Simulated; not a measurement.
AsSb (puckered monolayer), relaxed with r2SCAN in a PAW code. In-plane lattice: a = 4.913 Å, b = 3.945 Å, γ = 90.0°; thickness between the outer nuclei 2.75 Å. As has 1 As at 2.44 Å and 2 Sb at 2.68 Å; Sb has 2 As at 2.68 Å and 1 Sb at 2.87 Å.

The axes x, y and z are those of this cell:
```yaml
crystal:
  lattice:
    - [4.91292, 0.00000, 0.00000]
    - [0.00000, 3.94480, 0.00000]
    - [0.00000, 0.00000, 28.62406]
  atoms:
    - { symbol: As, position: [0.04847, 0.00000, 0.37375] }
    - { symbol: Sb, position: [0.41596, 0.50000, 0.37996] }
    - { symbol: Sb, position: [0.58404, 0.50000, 0.28382] }
    - { symbol: As, position: [0.95153, 0.00000, 0.29003] }
```
Two periodic directions, a and b.

Unstrained: With PBE the valence top lies at Γ–X (0.76 of the way from Γ) and the conduction bottom at Γ, 0.570 eV higher; the smallest vertical gap, at Γ–X (0.76 of the way from Γ), is 0.612 eV. With r2SCAN the valence top lies at Γ–X (0.76 of the way from Γ) and the conduction bottom at Γ, 0.755 eV higher; the smallest vertical gap, at Γ–X (0.76 of the way from Γ), is 0.889 eV. Meshes: PBE 6×6×1, r2SCAN 6×6×1. Strains are changes of length per length, and xy shears are angles. After each strain the atoms were relaxed again with r2SCAN within the symmetry that the strain leaves, so tilts or polar shifts that break it weren't tested; points keep the names that they have in the unstrained zone. (Calculated; spin-unpolarised; the phase may be known or hypothetical.)

Problem. Estimate what uniaxial -1.5 % along y, other directions held does to the gap.

Solution. PBE: the gap goes from 0.570 to 0.483 eV (-0.087 eV); the edges go from Γ–X (0.76) → Γ to Γ–X (0.77) → Γ. r2SCAN: the gap goes from 0.755 to 0.664 eV (-0.091 eV); the edges go from Γ–X (0.76) → Γ to Γ–X (0.77) → Γ. The r2SCAN energy rises by 2.2 meV an atom.

Problem. Estimate what xy shear, engineering strain (angle) +4.0 % does to the gap.

Solution. PBE: the gap goes from 0.570 to 0.544 eV (-0.026 eV); the edges go from Γ–X (0.76) → Γ to (0.382, -0.003, 0) → Γ. r2SCAN: the gap goes from 0.755 to 0.727 eV (-0.028 eV); the edges go from Γ–X (0.76) → Γ to (0.382, -0.003, 0) → Γ. The r2SCAN energy rises by 4.4 meV an atom.

Problem. Estimate what in-plane biaxial -0.5 % does to the gap.

Solution. PBE: the gap goes from 0.570 to 0.501 eV (-0.069 eV); the edges go from Γ–X (0.76) → Γ to Γ–X (0.77) → Γ. r2SCAN: the gap goes from 0.755 to 0.682 eV (-0.073 eV); the edges go from Γ–X (0.76) → Γ to Γ–X (0.77) → Γ. The r2SCAN energy rises by 0.5 meV an atom.

Problem. Estimate what uniaxial -2.0 % along x, other directions held does to the gap.

Solution. PBE: the gap goes from 0.570 to 0.410 eV (-0.160 eV); the edges go from Γ–X (0.76) → Γ to Γ–X (0.77) → Γ. r2SCAN: the gap goes from 0.755 to 0.582 eV (-0.173 eV); the edges go from Γ–X (0.76) → Γ to Γ–X (0.77) → Γ. The r2SCAN energy rises by 1.1 meV an atom.

No spin-orbit coupling is included; it can move band edges with weight on the heavy atoms by tenths of an eV.

Where an edge lies off the special points, it is a point of the mesh or the k point where a search put PBE's edge or least direct gap, reused for the other functionals, whose own edges may lie a little apart.

Coordinates of k points refer to the reciprocal vectors of the primitive cell of the runs.

For some runs the program warns that the potential is rough where the density is thin, which bears on empty states near the vacuum.

Wall times with 4 atoms in the input: PBE single point (5 runs), 5.9 to 8.2 s each; r2SCAN single point (5 runs), 15 to 18 s each. They ran on 4 threads of Arm Neoverse V2. Launch command: `dft run input.yaml --threads 4 --pin off --max-ram 5529MiB --backend cpu --events-out ev --progress --plain --runs-dir out`. This isn't a like-for-like benchmark. The hosts were shared, and the program was a development build.
